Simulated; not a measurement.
Theory: DFT PBE, scalar-relativistic, plane waves, PAW. The final run on the 2-atom cell used 420 eV, a Γ-centred 24×24×16 mesh, 0.10 eV smearing and no spin polarisation.

Energies over the elements count from the elements' standard structures at the same level, with no fitted energy shifts.

Task: Suggest a trial structure for a hexagonal metal made of Ru and Si, with a formation energy near −0.48 eV/atom and a density near 7.97 g/cm³, in a cell of 2 atoms. Its symmetry should be P-6m2 (No. 187).

Result: SiRu, space group P-6m2 (No. 187). Around Si lie 6 Ru at 2.48 Å and 6 Si at 2.93 Å; around Ru lie 6 Si at 2.48 Å and 6 Ru at 2.93 Å.

```cif
data_structure
_symmetry_space_group_name_H-M 'P 1'
_symmetry_Int_Tables_number 1
_cell_length_a 2.9315
_cell_length_b 2.9315
_cell_length_c 3.6164
_cell_angle_alpha 90.000
_cell_angle_beta 90.000
_cell_angle_gamma 120.000
_cell_volume 26.92
loop_
_atom_site_label
_atom_site_type_symbol
_atom_site_fract_x
_atom_site_fract_y
_atom_site_fract_z
_atom_site_occupancy
Si1 Si 0.66667 0.33333 0.50000 1
Ru1 Ru 0.33333 0.66667 0.00000 1
```

- Volume per atom: 13.46 Å³
- Density: 7.97 g/cm³
- Energy over the elements: −0.48 eV/atom
- Gap on the 24×24×16 mesh of the 2-atom cell: 0 eV (a metal)

It was reached by relaxing an invented guess, and it needn't be the stable form of this composition. The answer needn't be unique; the calculation gave this one.

A structure relaxed within its symmetry needn't be a true minimum.

Wall times with 2 atoms in the input, where recorded: PBE single point (2 runs), 2.2 to 10 s each; PBE cell relaxation (3 runs), 11 s to 3.6 min each. They ran on one thread of Arm Neoverse N1. Launch command: `dft run input.yaml --threads 1 --pin off --max-ram 2560MiB --backend cpu --events-out ev --progress --plain --runs-dir out`. Each time covers all that its run computed. The hosts were shared, and the program was a development build.
